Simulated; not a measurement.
Level of theory: DFT PBE, scalar-relativistic, plane waves, PAW. Several structures of Si2Sn3 from a search were relaxed, and the powder pattern of one of them was computed from 10° to 70° in 2θ (λ = 1.5406 Å).

Cu Kα1 powder pattern (kinematic, no thermal factors).
2θ (°) (relative intensity): 22.05 (1), 25.86 (100), 35.04 (78), 38.68 (63), 40.83 (10), 46.88 (4), 47.12 (20), 53.18 (23), 57.50 (22), 60.37 (13), 62.34 (2), 62.54 (16), 67.67 (22)

Question: Which structure gives it?
A.

```cif
data_structure
_symmetry_space_group_name_H-M 'R-3m:H'
_symmetry_Int_Tables_number 166
_cell_length_a 4.0661
_cell_length_b 4.0661
_cell_length_c 25.4505
_cell_angle_alpha 90.000
_cell_angle_beta 90.000
_cell_angle_gamma 120.000
_cell_volume 364.40
loop_
_atom_site_label
_atom_site_type_symbol
_atom_site_symmetry_multiplicity
_atom_site_Wyckoff_symbol
_atom_site_fract_x
_atom_site_fract_y
_atom_site_fract_z
_atom_site_occupancy
Si1 Si 6 c 0.66667 0.33333 0.73288 1
Sn1 Sn 6 c 0.00000 0.00000 0.78816 1
Sn2 Sn 3 a 0.00000 0.00000 0.00000 1
```

B.

```cif
data_structure
_symmetry_space_group_name_H-M 'I4/mmm'
_symmetry_Int_Tables_number 139
_cell_length_a 3.3972
_cell_length_b 3.3972
_cell_length_c 21.4597
_cell_angle_alpha 90.000
_cell_angle_beta 90.000
_cell_angle_gamma 90.000
_cell_volume 247.66
loop_
_atom_site_label
_atom_site_type_symbol
_atom_site_symmetry_multiplicity
_atom_site_Wyckoff_symbol
_atom_site_fract_x
_atom_site_fract_y
_atom_site_fract_z
_atom_site_occupancy
Si1 Si 4 e 0.00000 0.00000 0.26185 1
Sn1 Sn 2 a 0.00000 0.00000 0.00000 1
Sn2 Sn 4 e 0.00000 0.00000 0.38811 1
```

C.

```cif
data_structure
_symmetry_space_group_name_H-M 'P-3m1'
_symmetry_Int_Tables_number 164
_cell_length_a 4.6516
_cell_length_b 4.6516
_cell_length_c 6.6258
_cell_angle_alpha 90.000
_cell_angle_beta 90.000
_cell_angle_gamma 120.000
_cell_volume 124.16
loop_
_atom_site_label
_atom_site_type_symbol
_atom_site_symmetry_multiplicity
_atom_site_Wyckoff_symbol
_atom_site_fract_x
_atom_site_fract_y
_atom_site_fract_z
_atom_site_occupancy
Si1 Si 2 d 0.66667 0.33333 0.78464 1
Sn1 Sn 1 a 0.00000 0.00000 0.00000 1
Sn2 Sn 2 d 0.66667 0.33333 0.34764 1
```

Answer: C. Its strongest line, at 2θ = 25.86°, has d = λ/(2 sin θ) = 3.442 Å and is the (1 0 1) reflection of the conventional P-3m1 cell with a = 4.652 Å, c = 6.626 Å. The others have their strongest lines at 30.9° (R-3m); 33.6° (I4/mmm). In energy it lies 72 meV/atom above the lowest of those shown.

These are computed cells and needn't be stable.

Run times: 3 of the runs behind this (PBE cell relaxation; inputs of 5 atoms) took 90 s to 3.1 min of wall time each, on one thread of Intel Xeon Platinum 8488C (Sapphire Rapids). Launch command: `dft run input.yaml --threads 1 --pin off --max-ram 2560MiB --backend cpu --events-out ev --progress --plain --runs-dir out`. The hosts were shared, and the program was a development build.
